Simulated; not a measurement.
The calculation used DFT PBE, scalar-relativistic, plane waves, PAW. All cells share a 420 eV cutoff and Γ-centred k meshes spaced at most about 0.3 Å⁻¹ (about 0.25 or finer for metals, 2π included). No spin polarisation.

Each guess is relaxed in cell and atoms at zero pressure, on a coarse mesh first where it starts far from rest and then on a converged one. The steps can't lower the symmetry of the start, but it can rise. Energies are static (0 K, no zero-point motion).

Two unrelaxed guesses for SiB₅:

Guess 1.

```yaml
crystal:
  lattice:
    - [4.35894, 0.00000, 0.00000]
    - [-2.17947, 3.77496, 0.00000]
    - [0.00000, 0.00000, 3.50354]
  atoms:
    - { symbol: Si, position: [0.00000, 0.00000, 0.00000] }
    - { symbol: B, position: [0.33333, 0.66667, 0.00000] }
    - { symbol: B, position: [0.66667, 0.33333, 0.00000] }
    - { symbol: B, position: [0.50000, 0.00000, 0.50000] }
    - { symbol: B, position: [0.50000, 0.50000, 0.50000] }
    - { symbol: B, position: [0.00000, 0.50000, 0.50000] }
```

Guess 2.

```yaml
crystal:
  lattice:
    - [2.54840, 0.00000, 0.00000]
    - [-1.27420, 2.20698, 0.00000]
    - [0.00000, 0.00000, 12.75191]
  atoms:
    - { symbol: Si, position: [0.00000, 0.00000, 0.00000] }
    - { symbol: B, position: [0.66667, 0.33333, 0.16976] }
    - { symbol: B, position: [0.00000, 0.00000, 0.33337] }
    - { symbol: B, position: [0.66667, 0.33333, 0.50000] }
    - { symbol: B, position: [0.00000, 0.00000, 0.66663] }
    - { symbol: B, position: [0.66667, 0.33333, 0.83024] }
```

Question: Do they relax into the same structure? If not, which is lower?

Answer: No. Guess 2 ends lower, by 0.76 eV/atom. Guess 1: P6/mmm at 9.6 Å³/atom → P6/mmm (CaCu5 type) at 7.8 Å³/atom; Guess 2: P-6m2 at 12.0 Å³/atom → P-6m2 at 7.8 Å³/atom. Counting B atoms around Si (those within 1.25 times the shortest such distance or 1.15 times the sum of covalent radii; the shortest distance is added where it is long for a bond), the end of guess 1 has Si 18 from 2.5 Å and the end of guess 2 has Si 8. The end of guess 1 holds B–B bonds in all directions (shortest 1.89 Å); the end of guess 2 holds B–B nets (shortest 1.64 Å). End of guess 1. Conventional cell: a = 4.374 Å, c = 2.821 Å. Si has 18 B at 2.53–2.60 Å and 2 Si at 2.82 Å; B on a site of symmetry -6m2 is surrounded by 6 B at 1.89 Å, 3 B at 2.53 Å and 3 Si at 2.53 Å; B on a site of symmetry mmm is surrounded by 4 B at 1.89 Å, 4 B at 2.19 Å and 4 Si at 2.60 Å. End of guess 2. Conventional cell: a = 2.874 Å, c = 6.521 Å. Around Si lie 8 B at 2.28–2.32 Å and 6 Si at 2.87 Å; B on a site of symmetry 3m is surrounded by 1 B at 1.64 Å, 3 B at 1.79 Å and 3 Si at 2.32 Å; around B on a second site of symmetry 3m lie 3 B at 1.79 Å, 4 B at 1.93–1.96 Å and 1 Si at 2.28 Å; 1 more site not described.

Ends held by symmetry can be saddle points. Even the lowest of the cells shown lies +0.45 eV/atom against the elements. Some candidate types were left out of the draw beforehand, so a known form may be missing.
